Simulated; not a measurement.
These are results of DFT PBE, scalar-relativistic, plane waves, PAW, not measurements. Settings: cutoff 420 eV, Γ-centred meshes spaced at most about 0.3 Å⁻¹, and about 0.25 Å⁻¹ or finer for metals (2π included), Gaussian smearing. Spin is collinear in cells that carry moments; the others ran without spin or lost their moments.

Each guess is relaxed in cell and atoms at zero pressure, on a coarse mesh first where it starts far from rest and then on a converged one. The steps can't lower the symmetry of the start, but it can rise. Energies are static (0 K, no zero-point motion).

Two unrelaxed guesses for Ti2Te3Pt:

A.

```cif
data_structure
_symmetry_space_group_name_H-M 'P6/mmm'
_symmetry_Int_Tables_number 191
_cell_length_a 6.5536
_cell_length_b 6.5536
_cell_length_c 3.8506
_cell_angle_alpha 90.000
_cell_angle_beta 90.000
_cell_angle_gamma 120.000
_cell_volume 143.23
loop_
_atom_site_label
_atom_site_type_symbol
_atom_site_symmetry_multiplicity
_atom_site_Wyckoff_symbol
_atom_site_fract_x
_atom_site_fract_y
_atom_site_fract_z
_atom_site_occupancy
Ti1 Ti 2 c 0.33333 0.66667 0.00000 1
Te1 Te 3 g 0.50000 0.00000 0.50000 1
Pt1 Pt 1 a 0.00000 0.00000 0.00000 1
```

B.

```cif
data_structure
_symmetry_space_group_name_H-M 'P-4m2'
_symmetry_Int_Tables_number 115
_cell_length_a 3.9759
_cell_length_b 3.9759
_cell_length_c 8.7137
_cell_angle_alpha 90.000
_cell_angle_beta 90.000
_cell_angle_gamma 90.000
_cell_volume 137.74
loop_
_atom_site_label
_atom_site_type_symbol
_atom_site_symmetry_multiplicity
_atom_site_Wyckoff_symbol
_atom_site_fract_x
_atom_site_fract_y
_atom_site_fract_z
_atom_site_occupancy
Ti1 Ti 2 g 0.00000 0.50000 0.73400 1
Te1 Te 1 b 0.50000 0.50000 0.00000 1
Te2 Te 2 g 0.00000 0.50000 0.38200 1
Pt1 Pt 1 a 0.00000 0.00000 0.00000 1
```

Task: Which guess leads to the lower structure, and by how much?

Result: B ends lower, by 0.91 eV/atom. A: P6/mmm at 23.9 Å³/atom → P6/mmm at 27.3 Å³/atom; B: P-4m2 at 23.0 Å³/atom → P-4m2 at 20.9 Å³/atom. Counting Te atoms around Pt and Ti (those within 1.25 times the shortest such distance or 1.15 times the sum of covalent radii; the shortest distance is added where it is long for a bond), the end of A has Ti 6, Pt 12 from 4.1 Å and the end of B has Ti 7, Pt 4. End of A. Conventional cell: a = 7.368 Å, c = 3.483 Å. Ti has 6 Te at 2.75 Å; Te is surrounded by 4 Ti at 2.75 Å; Pt is surrounded by 2 Pt at 3.48 Å. End of B. Conventional cell: a = 3.900 Å, c = 8.254 Å. Ti is surrounded by 2 Pt at 2.90 Å and 7 Te at 2.90–2.99 Å; Te on a site of symmetry -4m2 has 4 Pt at 2.76 Å and 4 Ti at 2.90 Å; Pt has 4 Te at 2.76 Å and 4 Ti at 2.90 Å; 1 more site not described.

Ends held by symmetry can be saddle points. Spin–orbit coupling, which can matter for Pt and Te, is left out. The magnetic state reached may not be the lowest. Some types were kept out of the candidates beforehand, so the set may lack a known form.
